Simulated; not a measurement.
**AlH3: rattling a relaxed structure**

It was reached by relaxing an invented guess, and it needn't be the stable form of this composition.

These are results of an electronic-structure code, DFT PBE, scalar-relativistic, plane waves, PAW, not measurements. Settings: cutoff 420 eV, Γ-centred mesh 4×4×4 on the computed 16-atom cell, Gaussian smearing of 0.02 eV; no spin polarisation.

The cell below (16 atoms, space group P4_132 (No. 213)) is relaxed within its symmetry.

```
CELL_PARAMETERS angstrom
5.53041 0.00000 0.00000
0.00000 5.53041 0.00000
0.00000 0.00000 5.53041
ATOMIC_POSITIONS crystal
Al 0.87500 0.12500 0.62500
Al 0.37500 0.37500 0.37500
Al 0.12500 0.62500 0.87500
Al 0.62500 0.87500 0.12500
H 0.62500 0.29605 0.54605
H 0.12500 0.20395 0.45395
H 0.04605 0.87500 0.70395
H 0.95395 0.37500 0.79605
H 0.79605 0.95395 0.37500
H 0.70395 0.04605 0.87500
H 0.20395 0.45395 0.12500
H 0.29605 0.54605 0.62500
H 0.45395 0.12500 0.20395
H 0.54605 0.62500 0.29605
H 0.87500 0.70395 0.04605
H 0.37500 0.79605 0.95395
```

For the test it was strained at random (σ = 1.5 % a component), the atoms were moved at random (σ = 0.15 Å), and all was relaxed again on a coarse 4×4×4 mesh (in the run’s order of axes) with 0.10 eV smearing, with no symmetry imposed.

Q: What happens?

A: It doesn't return. The energy falls by 8 meV/atom on that mesh, the volume changes by -13.0 %, and the end has space group P2_13 (No. 198) at a loose tolerance. Relaxed again on a 4×4×4 mesh with 0.02 eV smearing, the new structure lies 9 meV/atom below the first (mesh in the axes of the run's cell; the cell below is made exact in the group named). Space group P2_13 (No. 198), cubic, a = 5.273 Å. Al is surrounded by 6 H at 1.73–1.74 Å; H has 2 Al at 1.73–1.74 Å.

```cif
data_structure
_symmetry_space_group_name_H-M 'P2_13'
_symmetry_Int_Tables_number 198
_cell_length_a 5.2731
_cell_length_b 5.2731
_cell_length_c 5.2731
_cell_angle_alpha 90.000
_cell_angle_beta 90.000
_cell_angle_gamma 90.000
_cell_volume 146.62
loop_
_atom_site_label
_atom_site_type_symbol
_atom_site_symmetry_multiplicity
_atom_site_Wyckoff_symbol
_atom_site_fract_x
_atom_site_fract_y
_atom_site_fract_z
_atom_site_occupancy
Al1 Al 4 a 0.34625 0.65375 0.15375 1
H1 H 12 b 0.03765 0.75690 0.09802 1
```

Wall-clock times with 16 atoms in the input, where recorded: PBE single point, 3.5 s; PBE cell relaxation (3 runs), 13 s to 4 min each. They ran on one thread of Arm Neoverse V1. Launch command: `dft run input.yaml --threads 1 --pin off --max-ram 2560MiB --backend cpu --events-out ev --progress --plain --runs-dir out`. The times give a sense of scale, and aren't a controlled comparison. The hosts were shared with other jobs. The program was a development build.
